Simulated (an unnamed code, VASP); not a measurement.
One calculation of C, two programs

INCAR

```
SYSTEM = C
PREC = Accurate ; ENCUT = 600
EDIFF = 1E-7 ; ISMEAR = 0
SIGMA = 0.1 ; LREAL = .FALSE.
LASPH = .TRUE. ; NELM = 80
ALGO = Normal ; ISIF = 3
LWAVE = .FALSE. ; LCHARG = .FALSE.
GGA = PE ; IBRION = 2
NSW = 90 ; EDIFFG = -0.04
```

File KPOINTS:

```
Automatic mesh
0
G
  4 4 4
  0 0 0
```

Contents of POSCAR:

```
C
1.0
    4.4554321148      0.0000000000      0.0000000000
    0.0000000000      4.4554321148      0.0000000000
    0.0000000000      0.0000000000      4.4554321148
C
8
Direct
    0.5000000000      0.5000000000      0.5000000000
    0.0000000000      0.0000000000      0.0000000000
    0.2500000000      0.0000000000      0.5000000000
    0.5000000000      0.2500000000      0.0000000000
    0.5000000000      0.7500000000      0.0000000000
    0.7500000000      0.0000000000      0.5000000000
    0.0000000000      0.5000000000      0.7500000000
    0.0000000000      0.5000000000      0.2500000000
```

Input for the unnamed code:

```yaml
crystal:
  lattice:
    - [4.4554321148, 0.0, 0.0]
    - [0.0, 4.4554321148, 0.0]
    - [0.0, 0.0, 4.4554321148]
  atoms:
    - { symbol: C, position: [0.5, 0.5, 0.5] }
    - { symbol: C, position: [0.0, 0.0, 0.0] }
    - { symbol: C, position: [0.25, 0.0, 0.5] }
    - { symbol: C, position: [0.5, 0.25, 0.0] }
    - { symbol: C, position: [0.5, 0.75, 0.0] }
    - { symbol: C, position: [0.75, 0.0, 0.5] }
    - { symbol: C, position: [0.0, 0.5, 0.75] }
    - { symbol: C, position: [0.0, 0.5, 0.25] }
basis:
  ecutwfc: 420
kpoints:
  mp_grid: { grid: [4, 4, 4] }
hamiltonian:
  xc: pbe
scf:
  occupations: { method: gaussian, width: 0.1 }
  lower_state_search: "off"
output:
  forces: true
  stress: true
  eigenvalues: true
relax:
  adjacent_minimum: "off"
  f_tol: 0.04
  max_steps: 70
  cell: { stress_tol: 0.4 }
```

Alike in both runs: task relaxation of cell and atoms; functional PBE; k mesh 4 × 4 × 4; occupations gaussian, width 0.1 eV; no spin polarisation.

|  | VASP | unnamed code |
| --- | --- | --- |
| version | VASP 6.6.1 | unnamed code |
| potentials or method | VASP PAW PBE potentials, release 64 (C) | scalar-relativistic, plane waves, PAW |
| plane-wave cutoff (eV) | 600 | 420 |
| valence electrons in the cell | 32 | 32 |

```tsv
	VASP	unnamed code	unnamed code less VASP
gap on the k mesh at the Fermi level, each at its own relaxed structure (eV)	none	none	-
relaxed volume (Å³/atom)	7.18	7.18	-0.005
relaxed cell length with the largest relative difference (Å)	3.858	3.858	-0.0008
energy change over the relaxation (meV/atom)	-444	-441	+3.1
```

A gap of «none» marks a metal or a gap that the smearing closes.

Caveats: the volume moved by over 15 % (VASP).
